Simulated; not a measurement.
# RbFe₃: from a trial structure to a relaxed crystal

These are results of DFT PBE, scalar-relativistic, plane waves, PAW, not measurements. Cutoff 420 eV, Γ-centred k mesh, Gaussian smearing, collinear spin, first started from parallel moments.

The start puts RbFe₃ on the BiF3 (D0_3) structure type (Fm-3m, No. 225), with Rb in place of Bi, Fe in place of F, at a guessed volume.

```xyz
4
Lattice="0.0000 3.4787 3.4787 3.4787 0.0000 3.4787 3.4787 3.4787 0.0000" Properties=species:S:1:pos:R:3 pbc="T T T"
Rb    0.0000    0.0000    0.0000
Fe    3.4787    3.4787    3.4787
Fe    1.7394    1.7394    1.7394
Fe    5.2181    5.2181    5.2181
```

Cell and atoms relax at zero pressure; the relaxation can't lower the symmetry of the start. After a coarse first stage the cell is made exact in the group found at 0.06 Å.

The zero of energy is the elements' standard structures at the same level; no fitted shifts are applied.

(1) What does it relax into?

(2) What are its volume, energy, gap and moment?

Answers

(1) It keeps Fm-3m (No. 225). The result has the BiF3 (D0_3) structure. Conventional cell: a = 6.502 Å. Rb is coordinated by 8 Fe at 2.82 Å and 6 Fe at 3.25 Å; Fe on Wyckoff site b (1 atom of the primitive cell) is coordinated by 8 Fe at 2.82 Å and 6 Rb at 3.25 Å; Fe on Wyckoff site c (2 atoms of the primitive cell) has 4 Fe at 2.82 Å, 4 Rb at 2.82 Å and 6 Fe at 3.25 Å.

```cif
data_structure
_symmetry_space_group_name_H-M 'Fm-3m'
_symmetry_Int_Tables_number 225
_cell_length_a 6.5021
_cell_length_b 6.5021
_cell_length_c 6.5021
_cell_angle_alpha 90.000
_cell_angle_beta 90.000
_cell_angle_gamma 90.000
_cell_volume 274.89
loop_
_atom_site_label
_atom_site_type_symbol
_atom_site_symmetry_multiplicity
_atom_site_Wyckoff_symbol
_atom_site_fract_x
_atom_site_fract_y
_atom_site_fract_z
_atom_site_occupancy
Rb1 Rb 4 a 0.00000 0.00000 0.00000 1
Fe1 Fe 4 b 0.50000 0.00000 0.00000 1
Fe2 Fe 8 c 0.25000 0.75000 0.75000 1
```

(2) The volume per atom is 17.18 Å³. The density is 6.11 g/cm³. The energy over the elements is 1.58 eV/atom, the gap on the 12×12×12 mesh is 0 eV (a metal) and the net moment per atom is 1.89 μB. The largest site moment is 2.71 μB.

The final run used a 12×12×12 mesh on its 4-atom cell and 0.10 eV smearing. For metals, differences of a few meV/atom aren't resolved. Symmetry constrained the relaxation, so the result can be a saddle point. The steps took roughly 2.8 core-minutes in all.